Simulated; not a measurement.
**What a trial cell of LiAl2 relaxes into**

Level of theory: DFT PBE, scalar-relativistic, plane waves, PAW. Cutoff 420 eV, Γ-centred k mesh, Gaussian smearing, no spin polarisation in the final step.

The start puts LiAl2 on the fluorite structure type (Fm-3m, No. 225), with Li in place of Ca, Al in place of F, at a guessed volume.

```xyz
3
Lattice="0.0000 2.7435 2.7435 2.7435 0.0000 2.7435 2.7435 2.7435 0.0000" Properties=species:S:1:pos:R:3 pbc="T T T"
Li    0.0000    0.0000    0.0000
Al    1.3717    1.3717    1.3717
Al    4.1152    4.1152    4.1152
```

Cell and atoms relax at zero pressure; the relaxation can't lower the symmetry of the start. After a coarse first stage the cell is made exact in the group found at 0.06 Å.

The zero of energy is the elements' standard structures at the same level; no fitted shifts are applied.

**Question.** Which crystal results?

**Answer.** It keeps Fm-3m (No. 225). The result has the fluorite structure. Conventional cell: a = 5.974 Å. Li is coordinated by 8 Al at 2.59 Å; Al has 4 Li at 2.59 Å and 6 Al at 2.99 Å.

Space group Fm-3m (No. 225). a = 5.974 Å, b = 5.974 Å, c = 5.974 Å, α = 90.00°, β = 90.00°, γ = 90.00°
```csv
atom,site,symmetry,x,y,z
Li,4a,m-3m,0.0000,0.0000,0.0000
Al,8c,-43m,0.2500,0.7500,0.7500
```

**Question.** What are its volume, energy, density and gap?

**Answer.** The volume per atom is 17.77 Å³, the density is 1.90 g/cm³ and the energy over the elements is 0.19 eV/atom. The gap on the 14×14×14 mesh is 0 eV (a metal).

The final run used a 14×14×14 mesh on its 3-atom cell and 0.10 eV smearing. For metals, differences of a few meV/atom aren't resolved. A later test with randomly moved atoms came back to it. The steps took about 25 core-seconds in all.

Cost: 5 runs of about 6.1 core-minutes in all, on Intel Xeon Platinum 8259CL (Skylake/Cascade Lake) (shared hosts).